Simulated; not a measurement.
InP, settings compared

The input file (plane waves):

```yaml
crystal:
  lattice:
    - [5.245071, 0.0, 0.0]
    - [0.0, 5.245071, 0.0]
    - [0.0, 0.0, 5.245071]
  atoms:
    - { symbol: P, position: [0.842, 0.842, 0.842] }
    - { symbol: P, position: [0.658, 0.158, 0.342] }
    - { symbol: P, position: [0.342, 0.658, 0.158] }
    - { symbol: P, position: [0.158, 0.342, 0.658] }
    - { symbol: In, position: [0.135, 0.135, 0.135] }
    - { symbol: In, position: [0.365, 0.865, 0.635] }
    - { symbol: In, position: [0.635, 0.365, 0.865] }
    - { symbol: In, position: [0.865, 0.635, 0.365] }
  symmetry: { tolerance: 0.0003 }
kpoints:
  mp_grid: { grid: [4, 4, 4], shift: [0, 0, 0] }
magnetization:
  spin_polarized: false
scf:
  occupations: { method: methfessel_paxton, width: 0.0184 }
hamiltonian:
  pseudopotentials: { kind: paw }
  xc: pbe
basis:
  ecutwfc: 420
output:
  forces: true
  stress: true
  eigenvalues: true
```

Launch command:

```bash
dft run input.yaml --threads 1 --pin off --max-ram 2560MiB --backend cpu --events-out ev --progress --plain --runs-dir out
```

Origin of the cell: a known structure type with other elements, at an estimated volume, so it need not be a known compound.

Output of this run (shortened):

```
SCF iter   1: F=—  HF=-25410.056862 eV  Δρ=2.74e-3  dr2=1.34e-2
SCF iter   2: F=—  HF=-25410.054648 eV  S|Δr|=    0.00e0  Δρ=1.49e-3  dr2=3.74e-3  defer=29
SCF iter   3: F=—  HF=-25410.054416 eV  S|Δr|=    0.00e0  Δρ=2.64e-4  dr2=9.22e-5  defer=18
SCF iter   4: F=—  HF=-25410.054422 eV  S|Δr|=    0.00e0  Δρ=7.40e-5  dr2=6.89e-6  defer=18
SCF iter   5: F=—  HF=-25410.054423 eV  S|Δr|=    0.00e0  Δρ=1.13e-5  dr2=1.25e-7  defer=18
SCF iter   6: F=-25410.054423 eV  HF=-25410.054423 eV  S|Δr|=    0.00e0  Δρ=3.58e-6  dr2=1.44e-8
SCF 1 converged in 6 iterations: F = -25410.054423 eV  dr2 = 1.44e-8
SCF converged after 6 iterations
Stability not checked: this state was not tested for a lower state beside it, because cold or Methfessel-Paxton smearing, or corrected tetrahedra, fill the levels in a way that the test cannot read (fill_not_monotonic; […]
Free energy (F): -25410.054423 eV
Harris-Foulkes:  -25410.054423 eV  (|F-HF|=4.17e-9)
Internal energy: -25410.053484 eV  (E = F + TS)
E sigma→0 (E₀):  -25410.054188 eV
Entropy (-TS):   -0.000939 eV (-0.117 meV/atom)
Fermi energy:    12.088785 eV
--- Per-component energies (eV) ---
  E_band       = 114.789958
  E_kinetic    = 1262.077741
  E_local      = -4375.227018  (includes V_loc(G=0)·N_el)
  E_nonlocal   = 1608.191566
  E_hartree    = 1754.844036
  E_xc         = -1112.476641
  E_vxc        = -647.695877  (∫ρ·V_xc dr)
  E_paw        = -18896.824362  (= ΣΔE_a)
  E_vpaw       = -1242.247798  (= ΣTr[D̂ρ^β])
  E_aug_tail   = 0.000118  (compensation charges beyond the density's cutoff)
  E_ewald      = -5650.638925
  E_smearing   = -0.000939  (= −TS)
  Σ components = -25410.054423   (vs F -25410.054423, Δ=0.00e0)
--- Forces (eV/Å), atoms counted from 1 ---
  atom   1  P     -0.888262    -0.888262    -0.888262
  atom   2  P      0.888262     0.888262    -0.888262
  atom   3  P     -0.888262     0.888262     0.888262
  atom   4  P      0.888262    -0.888262     0.888262
  atom   5  In     0.431158     0.431158     0.431158
  atom   6  In    -0.431158    -0.431158     0.431158
  atom   7  In     0.431158    -0.431158    -0.431158
  atom   8  In    -0.431158     0.431158    -0.431158
  max |Σ_I F_I| component: 2.22e-16 eV/Å
--- Stress (GPa, compression-positive) ---
       14.996038      -0.000000      -0.000000
       -0.000000      14.996038      -0.000000
       -0.000000       0.000000      14.996038
  P = ⅓ Tr σ = 14.9960 GPa (149.960 kbar)
```

The same input was run again with these changes:

1. `crystal.symmetry` { tolerance: 0.0003 } → { detect: false }
2. `scf.lower_state_search` default → light; `basis.xc_grid` default → 3
3. `scf.n_extra_bands` default → 8
4. `basis.xc_grid` default → 4; `scf.mixing.algorithm` default → msr1; `scf.mixing.beta` default → 0.5

```tsv
run	end	SCF iterations	P (GPa)	max force component (eV/Å)	moment (μB)	ΔE(σ→0) (meV/atom)
base	converged	6	15.00	0.888	–	0
1	converged	6	15.00	0.888	–	0.00
2	converged	6	15.00	0.888	–	0.00
3	converged	6	15.00	0.888	–	0.00
4	converged	6	15.00	0.888	–	0.00
```

Energies are compared only where functional, datasets, charge and starting cell are the same.

Caveats of the base run: the k mesh is coarse if the cell is a metal.

The base run took 6.5 s on 1 thread of Arm Neoverse V2, on a shared host, peak memory 0.34 GiB, from the program's own first density.
